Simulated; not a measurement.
Method: r2SCAN, no spin polarisation; PAW, plane waves to 500 eV, 5×5×3 Γ-centred mesh, fermi-dirac occupations (width 0.1275 eV), atoms fixed.

Computed maps in the lattice plane spanned by a (left to right, 5.96 Å, 18 points from zero) and b (bottom to top, 6.46 Å, 20 points from zero), 63° apart, at height 0.422 along c. The fields are smooth PAW ones with compensation charges, not the true ones near nuclei.

Valence density. Digits on a logarithmic scale: 0 up to 0.03 e/Å³, each further digit a factor of 1.6, 9 from 1.3 e/Å³ up:
```
532334543100245776
764456665310246899
986678876420146999
897788987531136892
698789997531024797
998779998531003589
887667898631001367
666545677542000135
344333566643100002
112112467765310000
000002467887530000
000001368998642000
110000257999863111
221000136889864211
222100024677764212
222100002356654211
122100000123433111
011110000001222110
101111100000122221
211122321000134444
```

ELF. Ten even steps from '0' (0.00) to '9' (0.97):
```
620136998300158998
863358999810158999
875668999930057887
477774899840037863
367784178630015885
887678447520003788
998548887510001589
998413687410000158
676300245421000003
022000246665300000
000000477777630000
000001688878751000
210000588888862001
442000278888863001
454200037888763001
355300003566642000
134200000133220000
011000000000000000
000000000000000110
100002553000025765
```

Q: The cell is HCCl$_{2}$. Which atoms lie within 0.2 Å of this plane, and where (fractions of a and b)?

A: C at (0.33, 0.74), Cl at (0.96, 0.78). The whole cell:
```
C Cl H
1.0
     5.96302    0.00000    0.00000
     2.98151   -5.73569    0.00000
     0.58393    0.00000   -9.49817
C Cl H
4 8 4
Cartesian
  4.4108 -4.2290 -4.0081
  7.8072 -4.2290 -0.7410
  5.1177 -1.5067 -5.4900
  1.7213 -1.5067 -8.7572
  8.3169 -4.4649 -3.9770
  3.9011 -4.4649 -0.7721
  1.2116 -1.2708 -5.5212
  5.6273 -1.2708 -8.7261
  4.8849 -3.6558 -6.1073
  7.9171 -3.6558 -8.1399
  4.6436 -2.0799 -3.3908
  1.6114 -2.0799 -1.3582
  5.3306 -5.0474 -3.4858
  6.8874 -5.0474 -1.2633
  4.1979 -0.6883 -6.0123
  2.6410 -0.6883 -8.2349
```

Origin: a known structure type with other elements, at an estimated volume, so it need not be a known compound. Caveats: many states at the Fermi level without spin polarisation, so a magnetic state may lie lower; atoms or cell far from equilibrium.

The run behind this (16 atoms in its input) took 2.7 min of wall time on one thread (processor not recorded). The program was a development build.
